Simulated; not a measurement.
# W started on a Sn site in rutile SnO2, 72 atoms, charge +2

All numbers come from an electronic-structure code (PAW, plane waves, no spin–orbit coupling) at the single k point (¼, ¼, ¼) without its symmetry partners. The atoms were relaxed with PBEsol in a fixed cell; other functionals are single points on those atoms unless said otherwise. The valence top and gap of the host come from its small cell on a dense mesh, with the band extrema sought between the mesh points, lined up by the mean potential, PBEsol gap 0.92 eV, HSE06 gap 2.75 eV. The charge correction uses an assumed dielectric constant of 12.

Relaxed structure:

```
CELL_PARAMETERS angstrom
9.53809 0.00000 0.00000
0.00000 9.53809 0.00000
0.00000 0.00000 9.63630
ATOMIC_POSITIONS crystal
Sn 0.00014 0.99974 0.99865
Sn 0.00017 0.99965 0.33303
Sn 0.00016 0.99969 0.66745
Sn 0.00007 0.49972 0.00007
Sn 0.00010 0.49962 0.33307
Sn 0.99997 0.49976 0.66604
Sn 0.50011 0.99983 0.00010
Sn 0.50011 0.99962 0.33307
Sn 0.50004 0.99979 0.66608
Sn 0.50007 0.49983 0.99813
Sn 0.50013 0.49968 0.66799
Sn 0.24889 0.24851 0.16559
Sn 0.24883 0.24847 0.50057
Sn 0.25119 0.25091 0.83314
Sn 0.24686 0.75290 0.16726
Sn 0.24685 0.75285 0.49882
Sn 0.24997 0.74989 0.83305
Sn 0.75341 0.24644 0.16728
Sn 0.75338 0.24630 0.49884
Sn 0.75026 0.24961 0.83308
Sn 0.75131 0.75094 0.16552
Sn 0.75130 0.75096 0.50045
Sn 0.74901 0.74872 0.83298
W 0.50019 0.49961 0.33308
O 0.15420 0.15385 0.99885
O 0.15524 0.15498 0.33308
O 0.15427 0.15384 0.66739
O 0.15677 0.65035 0.00145
O 0.15193 0.65431 0.33298
O 0.15655 0.65055 0.66463
O 0.65085 0.15634 0.00150
O 0.65472 0.15153 0.33303
O 0.65091 0.15621 0.66466
O 0.65062 0.65014 0.00278
O 0.64509 0.64472 0.33313
O 0.65050 0.65019 0.66319
O 0.34966 0.34933 0.00292
O 0.35527 0.35472 0.33298
O 0.34957 0.34935 0.66323
O 0.34941 0.84311 0.00148
O 0.34551 0.84771 0.33306
O 0.34929 0.84323 0.66459
O 0.84359 0.34892 0.00148
O 0.84809 0.34512 0.33311
O 0.84349 0.34894 0.66459
O 0.84604 0.84558 0.99877
O 0.84491 0.84458 0.33297
O 0.84608 0.84556 0.66719
O 0.09930 0.40404 0.16723
O 0.09919 0.40391 0.49897
O 0.09763 0.40327 0.83305
O 0.09569 0.90429 0.16614
O 0.09569 0.90425 0.49991
O 0.09736 0.90243 0.83307
O 0.59396 0.40657 0.18239
O 0.59335 0.40602 0.48389
O 0.59688 0.40287 0.83311
O 0.59577 0.90050 0.16717
O 0.59584 0.90060 0.49896
O 0.59659 0.90222 0.83302
O 0.40443 0.09894 0.16729
O 0.40433 0.09887 0.49889
O 0.40357 0.09734 0.83312
O 0.40682 0.59322 0.18237
O 0.40659 0.59308 0.48373
O 0.40320 0.59653 0.83300
O 0.90465 0.09509 0.16616
O 0.90479 0.09515 0.49994
O 0.90286 0.09695 0.83304
O 0.90093 0.59547 0.16722
O 0.90092 0.59544 0.49885
O 0.90253 0.59628 0.83301
```

Chemical potentials μ are those of reference phases of the elements at zero temperature by the same functional (the usual solids, diamond for C, grey Sn, and the molecules H2, N2, O2, F2, Cl2, Br2 and S8).

```csv
functional,E(defect) − E(host) − Σ nμ + q·E_VBM (eV),monopole (eV),alignment (eV),formation energy at E_F = VBM (eV),moment (μB),"wall time, shared host"
PBEsol,-4.11,0.71,0.07,-3.33,0 (no spin),8.9 s on NVIDIA GB300 (relaxation)
HSE06,-6.15,0.71,0.10,-5.34,0 (no spin),28 s on NVIDIA GB300
```

HSE06 one-electron levels near the gap (the ten most localised at most), from the host's valence top, not corrected for the charge's images:

| level (eV) | spin | filling | atoms sharing it | element of the atom with most weight |
| --- | --- | --- | --- | --- |
| -0.16 | both | 2.00 | 43.7 | spread |

All elements are taken at their own reference at once; growth conditions shift these energies, within the limits that competing phases set.

The runs had no spin; a d shell or close levels can favour a state with a moment.

One k point and a cell of this size can leave errors of several tenths of an eV in such numbers.
